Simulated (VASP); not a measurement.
Wanted: the native input for a VASP 6.6.1 run.

| Quantity | Value |
| --- | --- |
| Task | work function |
| Functional | PBE |
| Potentials or basis | VASP PAW PBE potentials, release 64 (Li_sv, F) |
| Cutoff | 520 eV |
| k mesh | 9 × 9 × 1 |
| Occupations | gaussian, width 0.03 eV |
| Spin | no spin polarisation |
| Dipole correction | yes |
| Further INCAR settings | ALGO = Normal; EDIFF = 1e-07 |

The structure of LiF lies in POSCAR:

```
LiF                                     
1.0
    2.8666675000      0.0000000000      0.0000000000
    0.0000000000      2.8666675000      0.0000000000
    0.0000000000      0.0000000000     11.0811200000
  Li              F             
     4     4
Direct
     0.0000000000000000    1.0000000000000000    0.2286118627058144
     0.5000000000000000    0.5000000000000000    0.4071276721515627
     0.0000000000000000    0.0000000000000000    0.5928723278484372
     0.5000000000000000    0.5000000000000000    0.7713881372941855
     0.5000000000000000    0.5000000000000000    0.2225190277024057
     0.0000000000000000    0.0000000000000000    0.4083896729501297
     0.5000000000000000    0.5000000000000000    0.5916103270498703
     0.0000000000000000    1.0000000000000000    0.7774809722975944
```

The cell was built by a generator and needn't be a form met in nature.

The input as run:

INCAR

```
SYSTEM = LiF
  PREC = Accurate
  ENCUT = 520
  EDIFF = 1E-7
  ISMEAR = 0
  SIGMA = 0.03
  LREAL = .False.
  LASPH = .True.
  NELM = 80
  ALGO = Normal
  ISIF = 2
  LWAVE = .False.
  LCHARG = .True.
  LDIPOL = .True.
  IDIPOL = 3
  DIPOL = 0.5 0.5 0.500
  GGA = PE
  LVHAR = .True.
  LVACPOTAV = .True.
  KPAR = 2
```

KPOINTS

```
regular mesh
0
Gamma
  9 9 1
  0 0 0
```

Potentials or basis: VASP PAW PBE potentials, release 64 (Li_sv, F).

Command:

```console
$ cat potpaw_PBE.64/Li_sv/POTCAR potpaw_PBE.64/F/POTCAR > POTCAR
$ mpirun -np 2 vasp_std > vasp.out
```

Results of the run:

- Largest force: 0.006 eV/Å
- Band gap on the k mesh: 6.47 eV, indirect (least direct gap 6.57 eV)

Wall time 25 s on 2 MPI ranks on Intel(R) Xeon(R) Platinum 8488C (Sapphire Rapids), on a shared host, peak memory 0.19 GiB a rank.
